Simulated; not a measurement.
This run works on a generated trial structure, not on a known crystal.

Input and command of a plane-wave DFT calculation:

```yaml
crystal:
  lattice:
    - [4.1091614584, -2.4187477407, 0.0]
    - [4.1091614584, 2.4187477407, 0.0]
    - [-0.0222518294, 0.0, 9.2229200698]
  atoms:
    - { symbol: B, position: [0.3831566012, 0.4542375782, 0.7604119405] }
    - { symbol: B, position: [0.1536002312, 0.3895069369, 0.0938755434] }
    - { symbol: B, position: [0.6104930631, 0.8463997688, 0.9061244566] }
    - { symbol: B, position: [0.4432030312, 0.1559017523, 0.4249778202] }
    - { symbol: B, position: [0.5457624218, 0.6168433988, 0.2395880595] }
    - { symbol: B, position: [0.8440982477, 0.5567969688, 0.5750221798] }
    - { symbol: P, position: [0.4782553197, 0.2709765808, 0.9471315702] }
    - { symbol: P, position: [0.5166821737, 0.7623839129, 0.7189089802] }
    - { symbol: P, position: [0.7290234192, 0.5217446803, 0.0528684298] }
    - { symbol: P, position: [0.2376160871, 0.4833178263, 0.2810910198] }
    - { symbol: P, position: [0.2741416883, 0.2365485433, 0.6174923891] }
    - { symbol: P, position: [0.7634514567, 0.7258583117, 0.3825076109] }
basis:
  ecutwfc: 420
kpoints:
  mp_grid: { grid: [4, 4, 2] }
hamiltonian:
  xc: pbe
scf:
  occupations: { method: gaussian, width: 0.1 }
  lower_state_search: "off"
output:
  forces: true
  stress: true
  eigenvalues: true
relax:
  adjacent_minimum: "off"
  f_tol: 0.04
  max_steps: 70
  cell: { stress_tol: 0.4 }
```

```bash
dft run input.yaml --threads 1 --pin off --max-ram 2560MiB --backend cpu --events-out ev --progress --plain --runs-dir out
```

Processor: Arm Neoverse N1, 1 thread, on a host shared with other jobs.

Estimate time, memory and problem size.

About 2.7 min, peak memory 0.38 GiB. It solves 36 bands at 14 k points (after reduction by symmetry) with about 3035 plane waves (on the last cell), in 67 SCF iterations over 11 ionic steps.
